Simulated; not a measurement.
# Structures of BaOs$_{3}$: which is lowest?

Plane-wave DFT with scalar-relativistic PAW potentials, cutoff 420 eV, Γ-centred meshes chosen by cell and gap, Gaussian smearing with energies taken to zero width. Every cell was relaxed (cell and atoms) in a run of its own, within the symmetry of its start. Functional: PBE.

Relaxed structures (starts from databases or built by putting these elements on another compound's sites):
A. Pm-3m, 4 atoms in the computed cell, a = 4.186 Å; sites (symmetry × multiplicity) Ba m-3m × 1, Os 4/mm.m × 3; start: built
B. Pm-3n, 8 atoms in the computed cell, a = 5.347 Å; sites (symmetry × multiplicity) Ba m-3. × 2, Os -4m.2 × 6; start: built

Q: Rank them by energy. Could pressure change the order?

A:
```csv
structure,group,E − E(lowest) (meV/atom),V (Å³/atom),gap on mesh (eV)
A,Pm-3m,0.0,18.34,0.00
B,Pm-3n,277,19.11,0.00
```

A is lowest, 277 meV/atom under B. The lowest is also the densest of these, so pressure wouldn't bring one of the others in at first order. Other structures may lie lower than all of these, and vibrations aren't counted.

Spin-orbit coupling is left out, which matters for the bands of heavy elements.

Of two timed runs behind this (PBE cell relaxation; inputs of 4 to 8 atoms), the shorter took 42 s of wall time and the longer 1.7 min, on one thread of Arm Neoverse V2. Launch command: `dft run input.yaml --threads 1 --pin off --max-ram 2560MiB --backend cpu --events-out ev --progress --plain --runs-dir out`. The hosts were shared, so the times are rough. The program was a development build.
